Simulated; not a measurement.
**Co2Si: from a guess to a relaxed structure**

Theory: DFT PBE, scalar-relativistic, plane waves, PAW. Cutoff 420 eV, Gaussian smearing, Γ-centred meshes. Cell and atoms relax first on a coarse mesh, the cell is then made exact in the group found at 0.06 to 0.08 Å, and last on a converged mesh; the steps can't lower the symmetry of their start. Collinear spin, starting moments Co 3.0 (×6) μB.

This trial cell of Co2Si was written down by chemical analogy (P-62m, No. 189). Its size is a guess.

Space group P-62m (No. 189). a = 5.880 Å, b = 5.880 Å, c = 3.460 Å, α = 90.00°, β = 90.00°, γ = 120.00°
```csv
atom,site,symmetry,x,y,z
Co,3f,m2m,0.2570,0.0000,0.0000
Co,3g,m2m,0.5950,0.0000,0.5000
Si,2c,-6..,0.6667,0.3333,0.0000
Si,1b,-62m,0.0000,0.0000,0.5000
```

Energies over the elements count from the elements' standard structures at the same level, with no fitted energy shifts.

Task: What does it relax into?

Result: The symmetry stays P-62m (No. 189). The end has the Fe2P type. The volume per atom shrinks by 1.9 %, from 11.5 to 11.3 Å³. The shortest distance goes from 2.22 Å (Co–Si) to 2.21 Å (Co–Si). Conventional cell: a = 5.815 Å, c = 3.469 Å. Around Co on its first site lie 4 Si at 2.21–2.27 Å and 8 Co at 2.55–2.70 Å; around Co on its second site lie 5 Si at 2.37–2.47 Å and 6 Co at 2.63–2.70 Å; Si on a site of symmetry -6 is surrounded by 3 Co at 2.21 Å and 6 Co at 2.47 Å; around Si on a site of symmetry -62m lie 9 Co at 2.27–2.37 Å.

```cif
data_structure
_symmetry_space_group_name_H-M 'P-62m'
_symmetry_Int_Tables_number 189
_cell_length_a 5.8152
_cell_length_b 5.8152
_cell_length_c 3.4689
_cell_angle_alpha 90.000
_cell_angle_beta 90.000
_cell_angle_gamma 120.000
_cell_volume 101.59
loop_
_atom_site_label
_atom_site_type_symbol
_atom_site_symmetry_multiplicity
_atom_site_Wyckoff_symbol
_atom_site_fract_x
_atom_site_fract_y
_atom_site_fract_z
_atom_site_occupancy
Co1 Co 3 f 0.25301 0.00000 0.00000 1
Co2 Co 3 g 0.59222 0.00000 0.50000 1
Si1 Si 2 c 0.66667 0.33333 0.00000 1
Si2 Si 1 b 0.00000 0.00000 0.50000 1
```

Task: How does it come out in energy, and is it a metal?

Result:

| Property | Result |
| --- | --- |
| Formation energy | −0.35 eV/atom |
| Gap on the 6×6×10 mesh of the 9-atom cell | 0 eV (a metal) |
| Net moment per atom | 0.58 μB |
| Moment by site | Co 0.7 (×3), 1.1 (×3) μB |

The last run used collinear spin and Gaussian smearing of 0.10 eV. The magnetic state reached may not be the lowest. A structure relaxed within its symmetry needn't be a true minimum. Another cell of the same search, in Pnma, lies 99 meV/atom lower, so this cell isn't the stable form at this level. Site moments count only spheres around the atoms; the net moment includes the space between them.

Timing: 3 of the runs behind this (PBE cell relaxation; inputs of 9 to 12 atoms) took 98 s to 7.5 min of wall time each, on 1 to 4 threads of Arm Neoverse V2. Launch command of the longest: `dft run input.yaml --threads 1 --pin off --max-ram 2560MiB --backend cpu --events-out ev --progress --plain --runs-dir out`. The hosts were shared, and the program was a development build.
